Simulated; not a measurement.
A 12-atom cell of Ti₃SiO₈ built on polar orthorhombic HfO2 (relaxed group P2), relaxed with r2SCAN. It is monoclinic, P2 (No. 3); a = 4.440 Å, b = 5.359 Å, c = 4.803 Å, β = 91.0° in the conventional setting, 9.52 Å³ an atom. Si is surrounded by 6 O at 1.78–1.86 Å; Ti is surrounded by 6 O at 1.86–2.06 Å; Ti is surrounded by 6 O at 1.90–2.03 Å and 2 Ti at 3.03 Å; Ti is surrounded by 6 O at 1.87–2.05 Å and 2 Ti at 3.03 Å; O is surrounded by 1 Si at 1.86 Å and 2 Ti at 1.95–1.97 Å; O is surrounded by 1 Si at 1.78 Å and 2 Ti at 1.87–2.06 Å; O is surrounded by 3 Ti at 1.86–2.05 Å; O is surrounded by 1 Si at 1.78 Å and 2 Ti at 1.99–2.03 Å.

```cif
data_structure
_symmetry_space_group_name_H-M 'P2'
_symmetry_Int_Tables_number 3
_cell_length_a 4.4400
_cell_length_b 5.3585
_cell_length_c 4.8029
_cell_angle_alpha 90.000
_cell_angle_beta 91.026
_cell_angle_gamma 90.000
_cell_volume 114.25
loop_
_atom_site_label
_atom_site_type_symbol
_atom_site_symmetry_multiplicity
_atom_site_Wyckoff_symbol
_atom_site_fract_x
_atom_site_fract_y
_atom_site_fract_z
_atom_site_occupancy
Si1 Si 1 c 0.50000 0.09303 0.00000 1
Ti1 Ti 1 d 0.50000 0.41734 0.50000 1
Ti2 Ti 1 a 0.00000 0.59192 0.00000 1
Ti3 Ti 1 b 0.00000 0.93642 0.50000 1
O1 O 2 e 0.72356 0.34810 0.16363 1
O2 O 2 e 0.71759 0.12388 0.69489 1
O3 O 2 e 0.22058 0.63359 0.33836 1
O4 O 2 e 0.24930 0.87507 0.84162 1
```

The questions ask for values computed with an electronic-structure code on this geometry. Note: simulated data, non-magnetic, for a generated structure that need not be the stable one.

Given (6×6×6 mesh): With r2SCAN the valence top lies at Γ and the conduction bottom at B, 2.57 eV higher; the smallest vertical gap, at Γ, is 2.81 eV.

Task: What does PBE give for the gap (6×6×6 mesh)?

Result: PBE gives an indirect gap of 2.20 eV, from Γ to B; the least direct gap is 2.44 eV at Γ. The gap differs by -0.37 eV from r2SCAN's.

Task: Estimate the gap with HSE06 on 4×4×4.

Result: The HSE06 gap is indirect, 3.75 eV (Γ to B), below the direct gap of 4.04 eV at Γ. The gap differs by +1.18 eV from r2SCAN's.

Task: What does PBE0 give for the gap (4×4×4 mesh)?

Result: With PBE0 the valence top lies at Γ and the conduction bottom at B, 4.51 eV higher; the smallest vertical gap, at Γ, is 4.80 eV. The gap differs by +1.94 eV from r2SCAN's.

The meshes of the hybrids are coarse, so their gaps aren't converged to the digits shown.

Wall times with 12 atoms in the input: r2SCAN single point, 9.1 s; PBE band structure, 16 s; PBE0 single point, 85 s; r2SCAN relaxation, 89 s; HSE06 single point, 1.7 min; PBE relaxation, 2.6 min. They ran on one NVIDIA H100 GPU, with 2 threads of AMD EPYC 7R13 (Zen 3). Each time covers all that its run computed. The hosts were shared with other jobs. The program was a development build.
